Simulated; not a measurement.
## Equation of state of rhodium, simple cubic

The calculation used an electronic-structure code, DFT, RPBE, plane waves (420 eV) with PAW, scalar-relativistic. The PAW files were generated under PBE, with cores re-solved for the functional.

The cell is scaled uniformly from the relaxed one, with fractional coordinates and shape fixed. Energies are extrapolated to zero smearing, pressures are those at the given smearing. Magnetic state: spin not included.

```tsv
V (Å³/atom)	E − E₀ (meV/atom)	P (GPa)
14.696	154.1	29.18
15.364	60.7	16.94
16.032	12.7	7.36
16.700	0.1	-0.14
17.368	15.2	-6.00
18.036	52.0	-10.55
18.704	105.6	-14.07
```

Q: Fit a third-order Birch-Murnaghan equation.

A: V₀ = 16.64 Å³/atom, B₀ = 168 GPa, B₀′ = 5.1.

Time and hardware: 7 timed runs behind this (RPBE equation of state) took 0.97 to 1.4 s of wall time each (median 1 s), on 2 threads of Arm Neoverse V1. The hosts were shared, so the times are rough. The program was a development build.
